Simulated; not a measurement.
CsCl-type YTl

Computed with an electronic-structure code (plane waves, PAW, 420 eV cutoff): PBE, scalar-relativistic, no spin polarisation, 7×7×4 k-mesh, Gaussian smearing of 0.05 eV; PAW files: the program's generated set soft_2.

```cif
data_structure
_symmetry_space_group_name_H-M 'P 1'
_symmetry_Int_Tables_number 1
_cell_length_a 3.8060
_cell_length_b 3.8060
_cell_length_c 7.6120
_cell_angle_alpha 90.000
_cell_angle_beta 90.000
_cell_angle_gamma 90.000
_cell_volume 110.27
loop_
_atom_site_label
_atom_site_type_symbol
_atom_site_fract_x
_atom_site_fract_y
_atom_site_fract_z
_atom_site_occupancy
Y1 Y 0.00000 0.00000 0.00000 1
Tl1 Tl 0.50000 0.50000 0.25000 1
Y2 Y 0.00000 0.00000 0.50000 1
Tl2 Tl 0.50000 0.50000 0.75000 1
```

The compound is reported in the structure type of the start.

The cell above (space group Pm-3m at a tolerance of 0.05 Å) comes from a relaxation within its symmetry on a finer mesh. All atoms were then moved at random (spread 0.15 Å) and the cell was relaxed without symmetry.

Problem. What does it relax into?

Solution. It doesn't stay. The energy falls by 5.0 meV/atom and the symmetry goes from Pm-3m to Pmmm (No. 47, tolerance 0.05 Å), with a volume change of -0.3 %. It stays metallic.

The relaxed cell:

```xyz
4
Lattice="4.0606 0.0000 0.0000 0.0000 3.6400 0.0000 0.0000 0.0000 7.4366" Properties=species:S:1:pos:R:3 pbc="T T T"
Y    -0.0856    0.0303    0.0225
Tl    1.9448    1.8502    1.8817
Y    -0.0855    0.0303    3.7409
Tl    1.9448    1.8505    5.6000
```

Conventional cell at that tolerance: a = 3.64 Å, b = 3.72 Å, c = 4.06 Å, α = 90.00°, β = 90.00°, γ = 90.00°.

For elements this heavy, spin–orbit coupling would shift levels and gaps; it isn't included here. The k-mesh is coarse, so small energy differences aren't converged.

Wall-clock times with 4 atoms in the input, where recorded: PBE single point, 1.9 s; PBE cell relaxation, 2.3 min. They ran on 2 threads of Arm Neoverse V2. Launch command: `dft run input.yaml --threads 2 --pin off --max-ram 2662MiB --backend cpu --events-out ev --progress --plain --runs-dir out`. The times give a sense of scale, and aren't a controlled comparison. The hosts were shared with other jobs. The program was a development build.
